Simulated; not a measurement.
Start of a relaxation of CaRu₂O₅:

```cif
data_structure
_symmetry_space_group_name_H-M 'P4/mmm'
_symmetry_Int_Tables_number 123
_cell_length_a 4.5948
_cell_length_b 4.5948
_cell_length_c 4.4932
_cell_angle_alpha 90.000
_cell_angle_beta 90.000
_cell_angle_gamma 90.000
_cell_volume 94.86
loop_
_atom_site_label
_atom_site_type_symbol
_atom_site_symmetry_multiplicity
_atom_site_Wyckoff_symbol
_atom_site_fract_x
_atom_site_fract_y
_atom_site_fract_z
_atom_site_occupancy
Ca1 Ca 1 d 0.50000 0.50000 0.50000 1
Ru1 Ru 2 f 0.50000 0.00000 0.00000 1
O1 O 1 c 0.50000 0.50000 0.00000 1
O2 O 4 i 0.00000 0.50000 0.63349 1
```

Theory: DFT PBE, scalar-relativistic, plane waves, PAW. Cutoff 420 eV, Gaussian smearing, Γ-centred meshes. Cell and atoms relax first on a coarse mesh, the cell is then made exact in the group found at 0.06 to 0.08 Å, and last on a converged mesh; the steps can't lower the symmetry of their start. Collinear spin, starting moments Ru 1.0 (×2) μB.

A guess keeps its type if space group and coordination stay and the shape of the cell changes little (axis ratios within about 15 %, angles within 6°); the volume may change.

Question: Does this structure survive the relaxation?

Answer: It doesn't keep its type. The symmetry stays P4/mmm (No. 123). The volume per atom grows by 14.3 %, from 11.9 to 13.6 Å³. The shortest distance goes from 1.20 Å (O–O) to 1.79 Å (Ru–O). The ratio c/a of the conventional cell changes by a factor of 1.60. Counting neighbours within 15 % of an atom's shortest distance, the start has Ca 10, O 1/6, Ru 2 and the end Ca 8, O 1/4, Ru 4. In detail, at the end Ca is surrounded by 8 O at 2.50 Å; Ru is surrounded by 2 O at 1.79 Å and 2 O at 2.05 Å; around O on a site of symmetry 4/mmm lie 4 Ru at 2.05 Å; 1 more site not described.

```
CELL_PARAMETERS angstrom
4.10574 0.00000 0.00000
0.00000 4.10574 0.00000
0.00000 0.00000 6.43094
ATOMIC_POSITIONS crystal
Ca 0.50000 0.50000 0.50000
Ru 0.50000 0.00000 0.00000
Ru 0.00000 0.50000 0.00000
O 0.50000 0.50000 0.00000
O 0.00000 0.50000 0.72219
O 0.50000 0.00000 0.27781
O 0.00000 0.50000 0.27781
O 0.50000 0.00000 0.72219
```

The last run used collinear spin, an 8×8×6 mesh (in the run's order of axes) for its 8-atom cell and Gaussian smearing of 0.10 eV. The magnetic state reached may not be the lowest. A later test with randomly moved atoms came back to the same energy, though modes that don't fit the test's cell weren't probed.

In counts of neighbours, a slash parts the counts of unlike sites.

Cost: of two of the runs behind this (PBE cell relaxation; inputs of 8 atoms), the shorter took 71 s of wall time and the longer 3.6 min, on one thread of Intel Xeon Platinum 8488C (Sapphire Rapids). Launch command: `dft run input.yaml --threads 1 --pin off --max-ram 2560MiB --backend cpu --events-out ev --progress --plain --runs-dir out`. The hosts were shared, and the program was a development build.
